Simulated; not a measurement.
# Li started in the widest void in zincblende BN, 65 atoms, charge +1

All numbers come from an electronic-structure code (PAW, plane waves, no spin–orbit coupling) at the single k point (¼, ¼, ¼) without its symmetry partners. The atoms were relaxed with PBEsol in a fixed cell; other functionals are single points on those atoms unless said otherwise. The valence top and gap of the host come from its small cell on a dense mesh, with the band extrema sought between the mesh points, lined up by the mean potential, PBEsol gap 4.30 eV, HSE06 gap 5.80 eV, r²SCAN gap 5.01 eV. The charge correction uses an assumed dielectric constant of 7.1.

Cell: a = 7.212 Å, b = 7.212 Å, c = 7.212 Å, α = 90.00°, β = 90.00°, γ = 90.00°.

Nearest atoms after relaxation, from the placed atom (for vacancies from the middle of the vacant sites): B at 1.69 Å, B at 1.69 Å, B at 1.69 Å, B at 1.69 Å, N at 1.82 Å, N at 1.82 Å, N at 1.82 Å, N at 1.82 Å.

Chemical potentials μ are those of reference phases of the elements at zero temperature by the same functional (the usual solids, diamond for C, grey Sn, and the molecules H2, N2, O2, F2, Cl2, Br2 and S8).

```
functional  E(defect) − E(host) − Σ nμ + q·E_VBM (eV)  monopole (eV)  alignment (eV)  formation energy at E_F = VBM (eV)  moment (μB)              wall time, shared host
    PBEsol                                       2.19           0.40            0.03                                2.62  0 (no spin)  4.8 s on NVIDIA GB300 (relaxation)
     HSE06                                       1.52           0.40            0.03                                1.95  0 (no spin)               7.7 s on NVIDIA GB300
    r²SCAN                                       2.17           0.40            0.03                                2.60  0 (no spin)                 3 s on NVIDIA GB300
```

**Question.** How does the monopole term follow by hand for this cubic cell?

**Answer.** q²·α·e²/(4πε₀)/(2εL) with the Madelung constant α = 2.837 and e²/4πε₀ = 14.40 eV·Å: 1 × 2.837 × 14.40 / (2 × 7.1 × 7.212) = 0.40 eV.

All elements are taken at their own reference at once; growth conditions shift these energies, within the limits that competing phases set.

One k point and a cell of this size can leave errors of several tenths of an eV in such numbers.
